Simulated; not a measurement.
A single layer of LaSb after relaxation:

```yaml
crystal:
  lattice:
    - [5.29342, 0.00000, 0.00000]
    - [-2.64671, 4.58423, 0.00000]
    - [0.00000, 0.00000, 28.00000]
  periodic: [true, true, false]
  atoms:
    - { symbol: La, position: [0.33333, 0.66667, 0.50017] }
    - { symbol: Sb, position: [0.66667, 0.33333, 0.49983] }
```

The calculation used an electronic-structure code, DFT PBE+D3(BJ), scalar-relativistic, plane waves, PAW. Plane waves to 420 eV, a k mesh through Γ of 6×6×1 on the computed 2-atom cell and Gaussian smearing (0.02 eV); no spin polarisation. The sheet is isolated along c (Coulomb cut-off).

```
Band gap on the sampled k points                  : 1.41 eV
Least direct gap                                  : 1.55 eV
Ionisation potential from the Kohn-Sham band edge : 4.01 eV (top face), 4.04 eV (bottom face)
Electron affinity from the Kohn-Sham band edge    : 2.60 eV (top face), 2.63 eV (bottom face)
Bader charges (e)                                 : La1 1.53, Sb2 -1.53
```

Path Γ–M–K–Γ, 16 steps a segment, one row in 2; levels in eV from the Fermi level, bands counted among those of the PAW valence electrons:

```csv
k (1/Å),point,band 11,band 12,band 13,band 14,band 15,band 16
0.000,Γ,-1.74,-1.74,-0.89,0.70,1.16,1.16
0.086,,-1.76,-1.71,-0.90,0.72,1.16,1.16
0.171,,-1.81,-1.62,-0.95,0.78,1.15,1.16
0.257,,-1.86,-1.49,-1.00,0.86,1.14,1.15
0.343,,-1.90,-1.32,-1.07,0.95,1.13,1.14
0.428,,-1.91,-1.12,-1.12,1.03,1.12,1.14
0.514,,-1.90,-1.17,-0.93,1.09,1.11,1.13
0.600,,-1.87,-1.20,-0.79,1.09,1.11,1.14
0.685,M,-1.86,-1.21,-0.73,1.08,1.11,1.15
0.735,,-1.86,-1.21,-0.73,1.07,1.11,1.15
0.784,,-1.85,-1.21,-0.72,1.05,1.10,1.15
0.834,,-1.83,-1.20,-0.71,1.02,1.08,1.15
0.883,,-1.81,-1.20,-0.71,0.98,1.04,1.14
0.933,,-1.78,-1.20,-0.70,0.93,0.99,1.14
0.982,,-1.76,-1.20,-0.70,0.89,0.96,1.13
1.032,,-1.74,-1.20,-0.70,0.86,0.93,1.13
1.081,K,-1.73,-1.20,-0.70,0.85,0.92,1.13
1.180,,-1.76,-1.20,-0.71,0.89,0.95,1.13
1.279,,-1.83,-1.18,-0.79,1.02,1.03,1.14
1.378,,-1.89,-1.15,-0.97,1.07,1.10,1.13
1.477,,-1.91,-1.19,-1.10,1.00,1.12,1.14
1.575,,-1.89,-1.41,-1.03,0.90,1.13,1.15
1.675,,-1.82,-1.59,-0.96,0.80,1.14,1.15
1.773,,-1.76,-1.70,-0.91,0.73,1.16,1.16
1.872,Γ,-1.74,-1.74,-0.89,0.70,1.16,1.16
```

Spin-orbit coupling is left out, which matters for the bands of heavy elements. Empty f levels come out too low without a Hubbard U and can form the conduction band's edge or flat bands above it. The sheet is a generated trial structure of the honeycomb type, which may not exist.

A run of the PBE+D3(BJ) single point behind this (2 atoms in its input) took 8.2 s on 8 threads of Intel Xeon 6975P-C (Granite Rapids), with a peak memory of 1.3 GiB. The command was `dft run input.yaml --threads 8 --pin off --max-ram 14336MiB --backend cpu --events-out ev --progress --plain --runs-dir out`. The host was shared, so the time is rough. The program was a development build.
